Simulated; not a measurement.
Level of theory: DFT PBE, scalar-relativistic, plane waves, PAW. Settings: cutoff 420 eV, Γ-centred meshes spaced at most about 0.3 Å⁻¹, and about 0.25 Å⁻¹ or finer for metals (2π included), Gaussian smearing. No spin polarisation in the final relaxations.

These are static total energies at zero pressure. All come from trial cells, and lower structures may exist.

Task: Order these relaxed structures of TaRu2 by energy, lowest first, with the energy over the lowest of them.
A.

```cif
data_structure
_symmetry_space_group_name_H-M 'P-3m1'
_symmetry_Int_Tables_number 164
_cell_length_a 2.7941
_cell_length_b 2.7941
_cell_length_c 6.8126
_cell_angle_alpha 90.000
_cell_angle_beta 90.000
_cell_angle_gamma 120.000
_cell_volume 46.06
loop_
_atom_site_label
_atom_site_type_symbol
_atom_site_symmetry_multiplicity
_atom_site_Wyckoff_symbol
_atom_site_fract_x
_atom_site_fract_y
_atom_site_fract_z
_atom_site_occupancy
Ta1 Ta 1 a 0.00000 0.00000 0.00000 1
Ru1 Ru 2 d 0.33333 0.66667 0.34236 1
```

B.

```cif
data_structure
_symmetry_space_group_name_H-M 'Fm-3m'
_symmetry_Int_Tables_number 225
_cell_length_a 5.9801
_cell_length_b 5.9801
_cell_length_c 5.9801
_cell_angle_alpha 90.000
_cell_angle_beta 90.000
_cell_angle_gamma 90.000
_cell_volume 213.86
loop_
_atom_site_label
_atom_site_type_symbol
_atom_site_symmetry_multiplicity
_atom_site_Wyckoff_symbol
_atom_site_fract_x
_atom_site_fract_y
_atom_site_fract_z
_atom_site_occupancy
Ta1 Ta 4 a 0.00000 0.00000 0.00000 1
Ru1 Ru 8 c 0.25000 0.75000 0.75000 1
```

C.

```cif
data_structure
_symmetry_space_group_name_H-M 'Fd-3m:1'
_symmetry_Int_Tables_number 227
_cell_length_a 7.2038
_cell_length_b 7.2038
_cell_length_c 7.2038
_cell_angle_alpha 90.000
_cell_angle_beta 90.000
_cell_angle_gamma 90.000
_cell_volume 373.84
loop_
_atom_site_label
_atom_site_type_symbol
_atom_site_symmetry_multiplicity
_atom_site_Wyckoff_symbol
_atom_site_fract_x
_atom_site_fract_y
_atom_site_fract_z
_atom_site_occupancy
Ta1 Ta 8 a 0.50000 0.00000 0.50000 1
Ru1 Ru 16 d 0.12500 0.62500 0.12500 1
```

D.

```cif
data_structure
_symmetry_space_group_name_H-M 'P6/mmm'
_symmetry_Int_Tables_number 191
_cell_length_a 4.6423
_cell_length_b 4.6423
_cell_length_c 2.6653
_cell_angle_alpha 90.000
_cell_angle_beta 90.000
_cell_angle_gamma 120.000
_cell_volume 49.75
loop_
_atom_site_label
_atom_site_type_symbol
_atom_site_symmetry_multiplicity
_atom_site_Wyckoff_symbol
_atom_site_fract_x
_atom_site_fract_y
_atom_site_fract_z
_atom_site_occupancy
Ta1 Ta 1 b 0.00000 0.00000 0.50000 1
Ru1 Ru 2 d 0.33333 0.66667 0.50000 1
```

Result: C (0 meV/atom), A (158 meV/atom), B (406 meV/atom), D (806 meV/atom). Forms: C cubic Laves (C15) type, Fd-3m; A Ta and Ru ordered on fcc sites, P-3m1; B fluorite type, Fm-3m; D P6/mmm. Counting all near atoms (those within 1.25 times the shortest distance at each site; a plus sign parts nearer from farther groups): C has Ta 16, Ru 6+6; A has Ta 12, Ru 12; B has Ta 8, Ru 4+6; D has Ta 8, Ru 8.

Spin–orbit coupling, which can matter for Ta, is left out. With atoms moved at random, Fm-3m came back. Other cells relaxed within their symmetry can be saddle points. Some candidate types were left out of the draw beforehand, so a known form may be missing.

Time and hardware: 4 of the runs behind this (PBE cell relaxation; inputs of 3 to 6 atoms) needed 33 s to 8 min of wall time each, on one thread of Intel Xeon at 2.5 GHz (Skylake/Cascade Lake). Launch command: `dft run input.yaml --threads 1 --pin off --max-ram 2560MiB --backend cpu --events-out ev --progress --plain --runs-dir out`. The hosts were shared, so the times are rough. The program was a development build.
